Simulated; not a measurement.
Level of theory: DFT PBE, scalar-relativistic, plane waves, PAW. All cells share a 420 eV cutoff and Γ-centred k meshes spaced about 0.3 Å⁻¹ or finer (0.25 for metals, 2π included). No spin polarisation.

Relaxed structures of Ta5AlB2, with energies over the first row. Coordination counts Al or Ta atoms around B (for each partner element, those within 1.25 times its shortest distance or 1.15 times the sum of covalent radii, where it is the nearest in units of that sum or under 1.3).

```
#    form                       sites  V (Å³/atom)  coordination  ΔE (meV/atom)
1  I4/mcm     Ta 16l, 4c; Al 4a; B 8h         14.6           B 8              0
2    Cmcm  Ta 8e, 4c, 8g; Al 4c; B 8g         14.7           B 9            222
```

A further structure, relaxed alike:

```yaml
crystal:
  lattice:
    - [3.14681, 0.00000, 0.00000]
    - [-1.57340, 2.72521, 0.00000]
    - [0.00000, 0.00000, 14.63449]
  atoms:
    - { symbol: Ta, position: [0.66667, 0.33333, 0.33390] }
    - { symbol: Ta, position: [0.33333, 0.66667, 0.15889] }
    - { symbol: Ta, position: [0.66667, 0.33333, 0.84111] }
    - { symbol: Ta, position: [0.33333, 0.66667, 0.66610] }
    - { symbol: Ta, position: [0.00000, 0.00000, 0.50000] }
    - { symbol: Al, position: [0.00000, 0.00000, 0.00000] }
    - { symbol: B, position: [0.00000, 0.00000, 0.24465] }
    - { symbol: B, position: [0.00000, 0.00000, 0.75535] }
```

Q: Where does it fall in the ranking, and at what energy?

A: It is the highest, 254 meV/atom above row 1, with space group P-3m1 (No. 164) and 15.7 Å³/atom. Counting Al or Ta atoms around B, this cell has B 6 and row 1 has B 8. Around Ta on a site of symmetry 3m lie 3 B at 2.24 Å and 12 Ta at 3.03–3.15 Å; around Ta on a second site of symmetry 3m lie 3 B at 2.21 Å, 3 Al at 2.95 Å and 9 Ta at 3.14–3.15 Å; around Al lie 6 Ta at 2.95 Å, 6 Al at 3.15 Å and 2 B at 3.58 Å; B is surrounded by 6 Ta at 2.21–2.24 Å, 6 B at 3.15 Å and 1 Al at 3.58 Å; 1 more site not described.

Spin–orbit coupling, which can matter for Ta, is left out. With atoms moved at random, row 1 came back. Row 2 and the further cell had no clear such test and can be saddle points.

Wall-clock times, where recorded: PBE cell relaxation (3 runs, 8 to 16 atoms), 23 s to 2.4 min each on one thread; PBE phonon run, 33 min on 3 threads. They ran on AMD EPYC 9R45 (Zen 5). Launch command of the longest: `dft run input.yaml --threads 3 --pin off --max-ram 7680MiB --backend cpu --events-out ev --progress --plain --runs-dir out`. The times give a sense of scale, and aren't a controlled comparison. The hosts were shared with other jobs. The program was a development build.
